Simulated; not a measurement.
Level of theory: DFT, PBE, scalar-relativistic, collinear spin; plane waves to 420 eV with PAW datasets, Γ-centred 8×8×8 mesh, 0.05 eV Gaussian smearing; PAW files: the program's generated set soft_2.

A compound XTiO3 has these computed properties.

```
Space group                                           : Pm-3m (No. 221)
Conventional cell                                     : a = 3.954 Å, b = 3.954 Å, c = 3.954 Å, α = 90.00°, β = 90.00°, γ = 90.00°
Volume                                                : 12.36 Å³/atom
Band gap                                              : zero (metallic)
Density of states at the Fermi level                  : 0.44 states/(eV·atom)
Magnetic state                                        : non-magnetic
Site spin moments                                     : none
Bader charges                                         : X 1.98; Ti 2.01; O -1.33 e
f electrons (orthogonalised atomic orbitals)          : X 0.33
Formation energy from the elements (0 K, uncorrected) : -3.17 eV/atom
Bulk modulus (Birch–Murnaghan)                        : 182 GPa
Pressure derivative B0′                               : 4.5
```

Sites: X on 1a, Ti on 1b, O on 3c.

Question: Which element is X?
A. Ce
B. Pr
C. La
D. Cs

Answer: C. X is La, so the compound is LaTiO3.

The start was a prototype's sites filled with these elements; the Crystallography Open Database holds the compound in this structure. The ideal cubic cell shuts out tilts of the octahedra, which such structures often take.

No spin–orbit coupling, a notable omission for heavy elements.

Run times: 8 of the runs behind this (inputs of 5 atoms) needed 3.7 to 16 s of wall time each (median 4.1 s), on 4 threads of AMD EPYC 7R43 (Zen 3). Launch command: `dft run input.yaml --threads 4 --pin off --max-ram 8192MiB --backend cpu --events-out ev --progress --plain --runs-dir out`. The hosts were shared, so the times are rough. The program was a development build.
